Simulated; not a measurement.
Theory: DFT PBE, scalar-relativistic, plane waves, PAW. Settings: cutoff 420 eV, Γ-centred meshes spaced at most about 0.3 Å⁻¹, and about 0.25 Å⁻¹ or finer for metals (2π included), Gaussian smearing. No spin polarisation.

All energies are static (0 K, no zero-point motion).

Two relaxed structures of Hf2NbO2:

A.

```cif
data_structure
_symmetry_space_group_name_H-M 'Immm'
_symmetry_Int_Tables_number 71
_cell_length_a 2.9880
_cell_length_b 4.4853
_cell_length_c 10.0648
_cell_angle_alpha 90.000
_cell_angle_beta 90.000
_cell_angle_gamma 90.000
_cell_volume 134.89
loop_
_atom_site_label
_atom_site_type_symbol
_atom_site_symmetry_multiplicity
_atom_site_Wyckoff_symbol
_atom_site_fract_x
_atom_site_fract_y
_atom_site_fract_z
_atom_site_occupancy
Hf1 Hf 4 i 0.00000 0.00000 0.64876 1
Nb1 Nb 2 a 0.00000 0.00000 0.00000 1
O1 O 4 j 0.50000 0.00000 0.82510 1
```

B.

```cif
data_structure
_symmetry_space_group_name_H-M 'I4/mmm'
_symmetry_Int_Tables_number 139
_cell_length_a 3.2075
_cell_length_b 3.2075
_cell_length_c 13.2009
_cell_angle_alpha 90.000
_cell_angle_beta 90.000
_cell_angle_gamma 90.000
_cell_volume 135.81
loop_
_atom_site_label
_atom_site_type_symbol
_atom_site_symmetry_multiplicity
_atom_site_Wyckoff_symbol
_atom_site_fract_x
_atom_site_fract_y
_atom_site_fract_z
_atom_site_occupancy
Hf1 Hf 4 e 0.00000 0.00000 0.14316 1
Nb1 Nb 2 b 0.50000 0.50000 0.00000 1
O1 O 4 e 0.50000 0.50000 0.18068 1
```

Task: Which would you expect to be lower, and how large is the difference?

Result: B is lower, by 85 meV/atom. A has space group Immm (No. 71), 13.5 Å³/atom and no gap on its mesh; B has space group I4/mmm (No. 139), 13.6 Å³/atom and no gap. Counting O atoms around Hf and Nb (those within 1.25 times the shortest such distance or 1.15 times the sum of covalent radii), A has Hf 4, Nb 4 and B has Hf 5, Nb 2. In A, Hf is surrounded by 4 O at 2.26–2.32 Å, 3 Hf at 2.99 Å, 4 Nb at 3.08 Å, 4 Hf at 3.38 Å and 1 Nb at 3.54 Å; around Nb lie 4 O at 2.31 Å, 2 Nb at 2.99 Å, 8 Hf at 3.08 Å and 2 Hf at 3.54 Å; around O lie 4 Hf at 2.26–2.32 Å and 2 Nb at 2.31 Å. In B, Hf has 5 O at 2.32–2.33 Å, 4 Nb at 2.95 Å and 4 Hf at 3.21 Å; around Nb lie 2 O at 2.39 Å and 8 Hf at 2.95 Å; around O lie 5 Hf at 2.32–2.33 Å and 1 Nb at 2.39 Å. Both come from invented guesses.

Spin–orbit coupling, which can matter for Hf, is left out. In Immm, I4/mmm an odd number of electrons in the primitive cell allows no gap without spin; a larger cell or a magnetic state could open one. A magnetic state wasn't ruled out in cells without spin, among them Immm, I4/mmm. Cells relaxed within their symmetry can be saddle points.
